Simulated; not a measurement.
Theory: DFT PBE, scalar-relativistic, plane waves, PAW, and for the lanthanide a 4f-in-core norm-conserving potential. All cells share a 630 eV cutoff and Γ-centred k meshes spaced at most about 0.3 Å⁻¹ (about 0.25 or finer for metals, 2π included). No spin polarisation.

Temperature and zero-point effects are left out.

Question: Order these relaxed structures of Dy3I2 by energy, lowest first, with the energy over the lowest of them.
A.

```xyz
5
Lattice="4.1525 0.0000 0.0000 0.0000 4.1525 0.0000 0.0000 0.0000 10.0143" Properties=species:S:1:pos:R:3 pbc="T T T"
Dy    2.0763    2.0763    6.6879
Dy    2.0763    2.0763    3.3264
Dy    2.0763    2.0763    0.0000
I     0.0000    0.0000    5.0072
I     0.0000    0.0000    0.0000
```

B.

```xyz
5
Lattice="5.7248 0.0000 0.0000 -2.8624 4.9579 0.0000 0.0000 0.0000 9.1428" Properties=species:S:1:pos:R:3 pbc="T T T"
Dy    0.0000    0.0000    3.1256
Dy    0.0000    0.0000    6.0172
Dy    0.0000    0.0000    0.0000
I     0.0000    3.3052    0.0000
I     2.8624    1.6526    0.0000
```

C.

```xyz
5
Lattice="5.6750 0.0000 0.0000 0.0000 5.6750 0.0000 0.0000 0.0000 5.6750" Properties=species:S:1:pos:R:3 pbc="T T T"
Dy    2.8375    0.0000    0.0000
Dy    0.0000    2.8375    0.0000
Dy    0.0000    0.0000    2.8375
I     2.8375    2.8375    2.8375
I     0.0000    0.0000    0.0000
```

Answer: A (0 meV/atom), C (364 meV/atom), B (644 meV/atom). Forms: A P4/mmm; C Pm-3m; B P6/mmm. Counting I atoms around Dy (those within 1.25 times the shortest such distance or 1.15 times the sum of covalent radii, 1.27 where that leaves under three; a plus sign parts nearer from farther groups; the shortest distance is added where it exceeds 1.18 times the sum of covalent radii; a slash parts the counts of unlike sites): A has Dy 4; C has Dy 2+4; B has Dy 6/6 from 4.5 Å. All come from invented guesses. The lowest form computed isn't among them: it has space group R32 (No. 155), 32.8 Å³/atom and lies 0.35 eV/atom below the best shown.

Spin–orbit coupling, which can matter for I, is left out. In P4/mmm, Pm-3m, P6/mmm an odd number of valence electrons (the lanthanide is held trivalent, its 4f shell in the core) allows no gap without spin; another valence of the lanthanide, a larger cell or a magnetic state could open one. Cells relaxed within their symmetry can be saddle points. Some candidate types were left out of the draw beforehand, so a known form may be missing.

The lanthanide is trivalent by construction, without f bands, f moments or other valences.
